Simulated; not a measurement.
# Thickness series of a Al/LiH/Al junction, part 4 of 6

How fast does the current through Al/LiH/Al fall with each added layer? Both electrodes are Al fcc(111); the barrier is LiH rock salt(111) (Li and H faces). In the first transport cell, after relaxation, the nearest pair of electrode and barrier is Al–Li at 2.77 Å, along the normal, at the lower face and Al–H at 2.44 Å, at a slant, too long for a bond, at the upper one. A gap without bonds adds to the barrier. All share a net of side 2.835 Å, which strains the lower electrode by -0.8 % and the barrier by +0.0 %, against typed lattice constants near PBE's. The first steps treat the bulk electrodes alone.

PBE DFT, plane waves, PAW files (the session's first sound run).

So far, transmission at the Fermi level (a spin, zone mean): step 4 (transmission over a wide range of energy) 0.00385.

### Step 5. Conductance, atomic planes in the barrier 4, gap between the electrodes 7.9 Å

Level of this step: PBE DFT, plane waves, PAW files; ballistic transmission by layer matching between semi-infinite leads.

System of this step: Al/LiH/Al. The cell holds 20 atoms: 16 Al, 2 Li and 2 H. Its edges and angles: a = 2.835 Å, b = 2.835 Å, c = 54.690 Å, α = 90.0°, β = 90.0°, γ = 120.0°. Regions: left electrode, 8 atoms (8 Al); barrier, 4 atoms (2 Li and 2 H); right electrode, 8 atoms (8 Al). Vacuum lies along c.

The conductance needs T(E) within ten thermal energies of the Fermi level, on steps under 1.5 kT, and a finer mesh (30×30), since the current can rest on few wavevectors.

Input file input.yaml:

```yaml
crystal:
  lattice:
    - [2.835, 0.0, 0.0]
    - [-1.4175, 2.4551820197, 0.0]
    - [0.0, 0.0, 54.6898598216]
  atoms:
    - { symbol: Al, position: [0.66666667, 0.33333333, 0.1279944769] }
    - { symbol: Al, position: [0.0, 0.0, 0.1707112908] }
    - { symbol: Al, position: [0.33333333, 0.66666667, 0.2134281048] }
    - { symbol: Al, position: [0.66666667, 0.33333333, 0.2561449187] }
    - { symbol: Al, position: [0.0, 0.0, 0.2988617327] }
    - { symbol: Al, position: [0.33333333, 0.66666667, 0.3415785466] }
    - { symbol: Al, position: [0.66666667, 0.33333333, 0.3842953605] }
    - { symbol: Al, position: [0.0, 0.0, 0.4275929089] }
    - { symbol: Li, position: [0.0, 0.0, 0.4782166383] }
    - { symbol: H, position: [0.33333333, 0.66666667, 0.49645069] }
    - { symbol: Li, position: [0.66666667, 0.33333333, 0.5207430194] }
    - { symbol: H, position: [0.0, 0.0, 0.5390348305] }
    - { symbol: Al, position: [0.33333333, 0.66666667, 0.5720606589] }
    - { symbol: Al, position: [0.66666667, 0.33333333, 0.6157046395] }
    - { symbol: Al, position: [0.0, 0.0, 0.6584214534] }
    - { symbol: Al, position: [0.33333333, 0.66666667, 0.7011382673] }
    - { symbol: Al, position: [0.66666667, 0.33333333, 0.7438550813] }
    - { symbol: Al, position: [0.0, 0.0, 0.7865718952] }
    - { symbol: Al, position: [0.33333333, 0.66666667, 0.8292887092] }
    - { symbol: Al, position: [0.66666667, 0.33333333, 0.8720055231] }
kpoints:
  mp_grid: { grid: [12, 12, 1] }
scf:
  occupations: { method: fermi_dirac, width: 0.1 }
  max_iter: 150
hamiltonian:
  xc: pbe
output:
  transmission:
    kmesh: [30, 30]
    e_range: [-0.26, 0.27]
    de: 0.0375
    leads: [[3, 4], [16, 17]]
```

Launch:

```sh
$ dft run input.yaml --threads 4 --pin off --max-ram 12288MiB --backend cpu --events-out ev --progress --plain --runs-dir out
```

Numbers of over 12 decimals in the logs are rounded to 6 here.

Output:

```text
[...]
Crystal: 20 atoms, lattice volume = 380.666 Å³
Basis set: ecut = 420 eV, 7479 PW (Γ)
Bands: 48, of which v1, the nominal top of the filled ones, is band 28 counted from 1 (27 counted from 0)
Symmetry: 6 space group operations
[...]
k-points: 19 of 144 (time reversal used)
[...]
SCF iter   1: F=—  HF=-9040.966319 eV  |F-HF|=—  |Δ(HF+E_count)|=         —  Δρ=2.31e-3  dr2=2.65e0  ethr=1.77e-3  ⟨swp⟩=13.3  Hψ=6221  notcnv=0  defer=49
[...]
SCF iter   7: F=-9040.954957 eV  HF=-9040.954957 eV  |F-HF|=2.33e-8  |Δ(HF+E_count)|=   9.87e-8  Δρ=1.32e-6  dr2=3.39e-8  ethr=1.79e-10  ⟨swp⟩=30.3  Hψ=5972  notcnv=0
SCF 1 converged in 7 iterations: F = -9040.954957 eV  dr2 = 3.39e-8
[...]
transmission: 330 of 3276 steps passed
transmission: 662 of 3276 steps passed
[...]
transmission: 3276 of 3276 steps passed
SCF converged after 7 iterations
Free energy (F): -9040.954957 eV
[...]
Internal energy: -9040.737666 eV  (E = F + TS)
E sigma→0 (E₀):  -9040.846311 eV
Entropy (-TS):   -0.217291 eV (-10.865 meV/atom)
Fermi energy:    4.863531 eV
[...]
--- Band table (eV; the first three rows and the last of 19) ---
  k-point 0: bands = [... 24 lower, 3.7629, 4.7250, 5.3160, 6.3890, 6.8666, 7.9081, 8.1973, 8.9605, ... 16 higher]
  k-point 1: bands = [... 24 lower, 3.9181, 4.8711, 5.4659, 6.5298, 7.0116, 8.0478, 8.3479, 9.1127, ... 16 higher]
  k-point 2: bands = [... 24 lower, 4.3776, 5.2990, 5.9038, 6.9307, 7.4213, 8.4197, 8.7543, 9.4588, ... 16 higher]
  k-point 18: bands = [... 24 lower, 2.9832, 2.9905, 3.0835, 3.1819, 3.5178, 3.5327, 3.5453, 3.5493, ... 16 higher]
--- Transmission ---
  basis      : 61 plane waves across, 36 finite elements along
  points     : 91, standing for a mesh of 30 x 30
  filling    : by the input's occupations and mesh, since the crystals that have channels conduct as metals do. If one of these is a semiconductor, that mesh has misplaced its level
[...]
filled         : 56.2 meV under the level at which it is neutral
    channels       : 1.314444e0 a spin
    conductance    : 1.4576e15 S/m² at 300 K; may be off by some 0.0 % by where its bands' edges are placed, 3.2 % from the k-mesh, 1.7 % from the distance to neutral
    slowest decay  : 0.0639 /Å at (0.3333, 0.3000)
[...]
filled         : 72.6 meV under the level at which it is neutral
    channels       : 1.301111e0 a spin
[...]
slowest decay  : 0.0676 /Å at (0.3333, 0.3000)
  junction   : crystal 0 to crystal 1, 14.48 to 38.82 Å
    transmission   : 7.414940e-2 a spin
    conductance    : 8.3678e13 S/m² at 300 K (8.4275e13 on every other point, 8.3701e13 on every other energy)
    error estimate : 0.0 % from the energy spacing and 0.0 % from band edges of the leads and from resonances (wavevectors taken as independent; lower de), 1.7 % from the k-mesh, 4.6 % from the steps of its leads' Hamiltonians or their offsets (lay more layers), 5.4 % from the distance to neutral
    resistance     : 1.1262e-2 Ω µm² beyond half of each lead's own
```

Wall time 48 s (4 threads of Arm Neoverse V2, shared host); peak memory 0.7 GiB; 2.9 min of CPU time.

Numbers from this step:

```yaml
free_energy: -9040.9550 eV
fermi_energy: 4.864 eV
transmission_at_the_fermi_level_a_spin_zone_mean: 0.07415
channels_of_the_lower_lead: 1.314
channels_of_the_upper_lead: 1.301
potential_step_in_the_lower_lead: 14.2 meV
ballistic_conductance_of_the_lower_lead: 1.46e15 S/m²
potential_step_in_the_upper_lead: 11.5 meV
ballistic_conductance_of_the_upper_lead: 1.45e15 S/m²
junction_conductance: 8.37e13 S/m²
error_estimates_by_source_in_the_log_s_order: 0, 0, 1.7, 4.6, 5.4 %
resistance_area_product_beyond_the_leads: 0.01126 Ω um²
```

One spin. The transmission, zone mean by energy, zero at the Fermi level:

```
energy (eV)  transmission, zone mean
     -0.260                   0.0658
     -0.223                   0.0669
     -0.185                   0.0686
     -0.147                   0.0696
     -0.110                   0.0706
     -0.072                   0.0719
     -0.035                   0.0737
      0.003                   0.0741
      0.040                   0.0784
      0.077                   0.0790
      0.115                   0.0805
      0.152                   0.0806
      0.190                   0.0814
      0.228                   0.0949
      0.265                   0.0870
```

One spin. Table of open channels, zone mean by energy, zero at the Fermi level:

```
energy (eV)  lower lead  upper lead
     -0.260        1.27        1.23
     -0.223        1.26        1.27
     -0.185        1.29        1.27
     -0.147        1.27        1.29
     -0.110        1.25        1.25
     -0.072        1.27        1.27
     -0.035        1.30        1.27
      0.003        1.31        1.30
      0.040        1.33        1.34
      0.077        1.34        1.33
      0.115        1.35        1.34
      0.152        1.36        1.35
      0.190        1.36        1.39
      0.228        1.38        1.37
      0.265        1.41        1.39
```

Transmission over k1 and k2. At 0.0025 eV from the Fermi level.

Ten even steps from '0' (0.000) to '9' (0.132), each cell a mean:
```
444312144421133544322102011234
434343465564433433321100000123
013446777777766443101100000012
012477888888888775410100000000
334678899999999988743332000002
444678999999999999876444000000
035678999999999999987655101111
012678999999999999998876110222
313578999999999999999987631333
433478999999999999999998753344
445457899999999999999999874354
443346889999999999999999987433
444323688999999999999999987531
032302277899999999999999987621
011110155788999999999999987652
300000044567899999999999987644
420000034456789999999999987654
000000000101567888888888887521
010000000110135577877778775431
332100000122333444556666544432
443210010122344533213445122344
444300043100344444300244100344
```
Columns: k1 (b1) from -0.5 to 0.467; rows upwards: k2 (b2) from -0.5 to 0.467.

G = 8.4e13 S/m² (1/G = 0.0120 Ω µm²). The largest error estimate is 5.4 %, from the leads' distance from neutrality. In the worse lead the potential repeats within 14 meV, which the program lets pass. By hand, Landauer's formula with T at one energy: G = (e²/h) ΣT / A = 3.874e-5 S × 0.148 / 6.960 Å² = 8.3e13 S/m², with T summed over both spins. The printed value averages T over the Fermi window and is 1.0 times this.

### Step 6. Conductance, atomic planes in the barrier 6, gap between the electrodes 10.22 Å

System of this step: Al/LiH/Al. The cell holds 22 atoms: 16 Al, 3 Li and 3 H. Its edges and angles: a = 2.835 Å, b = 2.835 Å, c = 57.008 Å, α = 90.0°, β = 90.0°, γ = 120.0°. Regions: left electrode, 8 atoms (8 Al); barrier, 6 atoms (3 Li and 3 H); right electrode, 8 atoms (8 Al). Vacuum lies along c.

Barrier layers are added or taken out in the middle, and the relaxed faces stay.

Input file input.yaml:

```yaml
crystal:
  lattice:
    - [2.835, 0.0, 0.0]
    - [-1.4175, 2.4551820197, 0.0]
    - [0.0, 0.0, 57.0082131121]
  atoms:
    - { symbol: Al, position: [0.66666667, 0.33333333, 0.1227893249] }
    - { symbol: Al, position: [0.0, 0.0, 0.1637689739] }
    - { symbol: Al, position: [0.33333333, 0.66666667, 0.204748623] }
    - { symbol: Al, position: [0.66666667, 0.33333333, 0.245728272] }
    - { symbol: Al, position: [0.0, 0.0, 0.2867079211] }
    - { symbol: Al, position: [0.33333333, 0.66666667, 0.3276875701] }
    - { symbol: Al, position: [0.66666667, 0.33333333, 0.3686672192] }
    - { symbol: Al, position: [0.0, 0.0, 0.4102039859] }
    - { symbol: Li, position: [0.0, 0.0, 0.4587689998] }
    - { symbol: H, position: [0.33333333, 0.66666667, 0.4762615272] }
    - { symbol: Li, position: [0.66666667, 0.33333333, 0.4995659604] }
    - { symbol: H, position: [0.0, 0.0, 0.5172986546] }
    - { symbol: Li, position: [0.33333333, 0.66666667, 0.5402900021] }
    - { symbol: H, position: [0.66666667, 0.33333333, 0.5577809034] }
    - { symbol: Al, position: [0.0, 0.0, 0.5894636703] }
    - { symbol: Al, position: [0.33333333, 0.66666667, 0.6313327808] }
    - { symbol: Al, position: [0.66666667, 0.33333333, 0.6723124299] }
    - { symbol: Al, position: [0.0, 0.0, 0.7132920789] }
    - { symbol: Al, position: [0.33333333, 0.66666667, 0.754271728] }
    - { symbol: Al, position: [0.66666667, 0.33333333, 0.795251377] }
    - { symbol: Al, position: [0.0, 0.0, 0.8362310261] }
    - { symbol: Al, position: [0.33333333, 0.66666667, 0.8772106751] }
kpoints:
  mp_grid: { grid: [12, 12, 1] }
scf:
  occupations: { method: fermi_dirac, width: 0.1 }
  max_iter: 150
hamiltonian:
  xc: pbe
output:
  transmission:
    kmesh: [30, 30]
    e_range: [-0.26, 0.27]
    de: 0.0375
    leads: [[3, 4], [18, 19]]
```

Output:

```text
[...]
Crystal: 22 atoms, lattice volume = 396.802 Å³
Basis set: ecut = 420 eV, 7823 PW (Γ)
Bands: 52, of which v1, the nominal top of the filled ones, is band 30 counted from 1 (29 counted from 0)
Symmetry: 6 space group operations
[...]
k-points: 19 of 144 (time reversal used)
[...]
SCF iter   1: F=—  HF=-9262.327734 eV  |F-HF|=—  |Δ(HF+E_count)|=         —  Δρ=2.30e-3  dr2=1.72e0  ethr=1.77e-3  ⟨swp⟩=13.8  Hψ=6943  notcnv=0  defer=45
[...]
SCF iter   7: F=-9262.309457 eV  HF=-9262.309457 eV  |F-HF|=2.86e-8  |Δ(HF+E_count)|=   1.75e-8  Δρ=1.48e-6  dr2=4.01e-8  ethr=1.67e-10  ⟨swp⟩=35.0  Hψ=6072  notcnv=0
SCF 1 converged in 7 iterations: F = -9262.309457 eV  dr2 = 4.01e-8
[...]
transmission: 357 of 3549 steps passed
transmission: 716 of 3549 steps passed
[...]
transmission: 3549 of 3549 steps passed
SCF converged after 7 iterations
Free energy (F): -9262.309457 eV
[...]
Internal energy: -9262.091346 eV  (E = F + TS)
E sigma→0 (E₀):  -9262.200401 eV
Entropy (-TS):   -0.218110 eV (-9.914 meV/atom)
Fermi energy:    4.792160 eV
[...]
--- Band table (eV; the first three rows and the last of 19) ---
  k-point 0: bands = [... 26 lower, 3.6710, 4.6695, 5.2035, 6.3285, 6.7166, 7.7816, 8.0834, 8.6238, ... 18 higher]
  k-point 1: bands = [... 26 lower, 3.8256, 4.8157, 5.3515, 6.4681, 6.8570, 7.9160, 8.2252, 8.7670, ... 18 higher]
  k-point 2: bands = [... 26 lower, 4.2833, 5.2433, 5.7834, 6.8642, 7.2533, 8.2722, 8.5973, 9.1562, ... 18 higher]
  k-point 18: bands = [... 26 lower, 2.9109, 2.9179, 3.0106, 3.1105, 3.4449, 3.4598, 3.4728, 3.4767, ... 18 higher]
--- Transmission ---
  basis      : 61 plane waves across, 39 finite elements along
  points     : 91, standing for a mesh of 30 x 30
[...]
filled         : 55.1 meV under the level at which it is neutral
    channels       : 1.314444e0 a spin
[...]
slowest decay  : 0.0636 /Å at (0.3333, 0.3000)
[...]
filled         : 71.2 meV under the level at which it is neutral
    channels       : 1.301111e0 a spin
[...]
slowest decay  : 0.0673 /Å at (0.3333, 0.3000)
  junction   : crystal 0 to crystal 1, 14.48 to 41.13 Å
    transmission   : 1.702662e-2 a spin
[...]
resistance     : 5.1184e-2 Ω µm² beyond half of each lead's own
```

Run time: 52 s. Hardware: 4 threads; peak memory 0.81 GiB.

Numbers from this step:

```yaml
free_energy: -9262.3095 eV
fermi_energy: 4.792 eV
transmission_at_the_fermi_level_a_spin_zone_mean: 0.01703
potential_step_in_the_lower_lead: 14.5 meV
potential_step_in_the_upper_lead: 11.6 meV
junction_conductance: 1.93e13 S/m²
error_estimates_by_source_in_the_log_s_order: 0, 0.2, 1.7, 5.9, 8.2 %
resistance_area_product_beyond_the_leads: 0.05118 Ω um²
```

One spin. Table of transmission, zone mean by energy, zero at the Fermi level:

```
energy (eV)  transmission, zone mean
     -0.260                   0.0142
     -0.223                   0.0145
     -0.185                   0.0158
     -0.147                   0.0153
     -0.110                   0.0158
     -0.072                   0.0161
     -0.035                   0.0167
      0.003                   0.0170
      0.040                   0.0177
      0.077                   0.0202
      0.115                   0.0190
      0.152                   0.0193
      0.190                   0.0196
      0.228                   0.0226
      0.265                   0.0217
```

One spin. Table of open channels, zone mean by energy, zero at the Fermi level:

```
energy (eV)  lower lead  upper lead
     -0.260        1.27        1.23
     -0.223        1.26        1.27
     -0.185        1.29        1.27
     -0.147        1.27        1.29
     -0.110        1.25        1.23
     -0.072        1.27        1.27
     -0.035        1.30        1.27
      0.003        1.31        1.30
      0.040        1.33        1.34
      0.077        1.34        1.33
      0.115        1.35        1.34
      0.152        1.36        1.35
      0.190        1.36        1.39
      0.228        1.38        1.37
      0.265        1.41        1.39
```

Transmission over k1 and k2. At 0.0025 eV from the Fermi level.

Ten even steps from '0' (0.00 × 1e-2) to '9' (2.79 × 1e-2), each cell a mean:
```
997422133322246988642101002357
656554465554555755642100000135
115668787777878664212100000012
013588999888999896420000000000
223689999999999998743220000000
334678999999999999876433000000
024678999999999999998654001111
012678999999999999999876110333
614688999999999999999998641566
855589999999999999999999875478
997668999999999999999999986589
997458999999999999999999998556
677534789999999999999999998642
144402277899999999999999987622
022210145789999999999999987641
200000033468999999999999987643
310000013346899999999999998643
000000000002569999999999988621
020000000110257698888888887541
642100000124545665666556555654
875310000124688954223334133488
997500022001689987400133000579
```
Columns: k1 (b1) from -0.5 to 0.467; rows upwards: k2 (b2) from -0.5 to 0.467.

G = 1.9e13 S/m² (1/G = 0.0519 Ω µm²), 0.23 times the step before of this kind. The largest error estimate is 8.2 %, from the leads' distance from neutrality. In the worse lead the potential repeats within 14 meV, which the program lets pass, though it still puts 5.9 % of error on the junction's conductance through them.

### Step 7. Conductance, 24 atoms

System of this step: Al/LiH/Al. The cell holds 24 atoms: 16 Al, 4 Li and 4 H. Its edges and angles: a = 2.835 Å, b = 2.835 Å, c = 59.327 Å, α = 90.0°, β = 90.0°, γ = 120.0°. Regions: left electrode, 8 atoms (8 Al); barrier, 8 atoms (4 Li and 4 H); right electrode, 8 atoms (8 Al). Vacuum lies along c.

Barrier layers are added or taken out in the middle, and the relaxed faces stay.

Input file input.yaml:

```yaml
crystal:
  lattice:
    - [2.835, 0.0, 0.0]
    - [-1.4175, 2.4551820197, 0.0]
    - [0.0, 0.0, 59.3265664027]
  atoms:
    - { symbol: Al, position: [0.66666667, 0.33333333, 0.1179909849] }
    - { symbol: Al, position: [0.0, 0.0, 0.1573692383] }
    - { symbol: Al, position: [0.33333333, 0.66666667, 0.1967474917] }
    - { symbol: Al, position: [0.66666667, 0.33333333, 0.2361257451] }
    - { symbol: Al, position: [0.0, 0.0, 0.2755039986] }
    - { symbol: Al, position: [0.33333333, 0.66666667, 0.314882252] }
    - { symbol: Al, position: [0.66666667, 0.33333333, 0.3542605054] }
    - { symbol: Al, position: [0.0, 0.0, 0.3941741056] }
    - { symbol: Li, position: [0.0, 0.0, 0.4408413043] }
    - { symbol: H, position: [0.33333333, 0.66666667, 0.4576502617] }
    - { symbol: Li, position: [0.66666667, 0.33333333, 0.4800440083] }
    - { symbol: H, position: [0.0, 0.0, 0.4970837473] }
    - { symbol: Li, position: [0.33333333, 0.66666667, 0.5191322621] }
    - { symbol: H, position: [0.66666667, 0.33333333, 0.5361615742] }
    - { symbol: Li, position: [0.0, 0.0, 0.5582544698] }
    - { symbol: H, position: [0.33333333, 0.66666667, 0.5750618647] }
    - { symbol: Al, position: [0.66666667, 0.33333333, 0.6055065379] }
    - { symbol: Al, position: [0.0, 0.0, 0.6457394946] }
    - { symbol: Al, position: [0.33333333, 0.66666667, 0.685117748] }
    - { symbol: Al, position: [0.66666667, 0.33333333, 0.7244960014] }
    - { symbol: Al, position: [0.0, 0.0, 0.7638742549] }
    - { symbol: Al, position: [0.33333333, 0.66666667, 0.8032525083] }
    - { symbol: Al, position: [0.66666667, 0.33333333, 0.8426307617] }
    - { symbol: Al, position: [0.0, 0.0, 0.8820090151] }
kpoints:
  mp_grid: { grid: [12, 12, 1] }
scf:
  occupations: { method: fermi_dirac, width: 0.1 }
  max_iter: 150
hamiltonian:
  xc: pbe
output:
  transmission:
    kmesh: [30, 30]
    e_range: [-0.26, 0.27]
    de: 0.0375
    leads: [[3, 4], [20, 21]]
```

Output:

```text
[...]
Crystal: 24 atoms, lattice volume = 412.939 Å³
Basis set: ecut = 420 eV, 8143 PW (Γ)
Bands: 56, of which v1, the nominal top of the filled ones, is band 32 counted from 1 (31 counted from 0)
Symmetry: 6 space group operations
[...]
k-points: 19 of 144 (time reversal used)
[...]
channels       : 1.314444e0 a spin
[...]
slowest decay  : 0.0635 /Å at (0.3333, 0.3000)
[...]
filled         : 70.4 meV under the level at which it is neutral
    channels       : 1.301111e0 a spin
[...]
slowest decay  : 0.0671 /Å at (0.3333, 0.3000)
  junction   : crystal 0 to crystal 1, 14.48 to 43.45 Å
    transmission   : 3.911875e-3 a spin
[...]
resistance     : 2.2402e-1 Ω µm² beyond half of each lead's own
[key lines of the parts left out:]
SCF converged after 7 iterations
Free energy (F): -9483.679033 eV
Fermi energy:    4.724885 eV
```

The job ended after 55 s (4 threads; peak memory 0.84 GiB).

G = 4.5e12 S/m² (1/G = 0.225 Ω µm²), 0.23 times the step before of this kind. The largest error estimate is 12 %, from the leads' distance from neutrality. In the worse lead the potential repeats within 15 meV, which the program lets pass, though it still puts 10 % of error on the junction's conductance through them.

(Continued in part 5 of 6.)

[Logs are printed without paths, hosts, clocks, repeated set-up lines and the standing remarks that a program may print on its own settings, such as how far it seeks lower states.]

[Hosts, paths, dates, database ids (printed as entryN), source tags and the programs' standing remarks are cut or masked in the printed files.]
